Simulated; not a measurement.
The elements of this relaxed trial crystal are hidden behind letters.

```
lattice vectors (Å)
   4.2919    0.0000    0.0000
   0.0000    4.2919    0.0000
   0.0000    0.0000   12.1925
fractional positions
X 0.5000 0.5000 0.2415
X 0.5000 0.5000 0.7585
X 0.0000 0.0000 0.5000
Z 0.0000 0.0000 0.0000
Q 0.5000 0.0000 0.1115
Q 0.0000 0.5000 0.8885
Q 0.0000 0.5000 0.3707
Q 0.5000 0.0000 0.6293
```

The calculation used DFT PBE, scalar-relativistic, plane waves, PAW. Settings of the last relaxation (8-atom cell): 420 eV, 8×8×4 k points, Gaussian smearing of 0.10 eV, no spin polarisation.

- Space group: P-4m2 (No. 115)
- Conventional cell: a = 4.292 Å, c = 12.192 Å
- Volume per atom: 28.07 Å³
- Density: 5.28 g/cm³
- Formation energy: −0.26 eV/atom
- Gap on the 8×8×4 mesh of the 8-atom cell: 0 eV (the bands meet within 0.015 eV)

Energies are uncorrected and count from the elements' standard states at the same level.

Problem. X is a p-block element of period 5, Z is a p-block element of period 4 and Q is a p-block element of period 4. Which elements are they?

Solution. X = In, Z = Ga, Q = As, so the formula is In3GaAs4. Density times volume gives a mean mass of 5.28 × 28.07/1.6605 = 89.3 u per atom, and this set has 89.2 u. Around In on a site of symmetry 2mm lie 4 As at 2.66–2.67 Å; Ga has 4 As at 2.54 Å; As on its first site has 2 Ga at 2.54 Å and 2 In at 2.67 Å; 2 more sites not described. Other sets within the hints have nearly the same mass, so mass alone doesn't settle it; this one was computed.

The zero gap may come from the functional, which often closes small gaps. Symmetry constrained the relaxation, so the result can be a saddle point.

Timing: of two of the runs behind this (PBE cell relaxation; inputs of 8 atoms), the shorter needed 70 s of wall time and the longer 6.6 min, on one thread of Arm Neoverse V1. Launch command: `dft run input.yaml --threads 1 --pin off --max-ram 2560MiB --backend cpu --events-out ev --progress --plain --runs-dir out`. The hosts were shared, and the program was a development build.
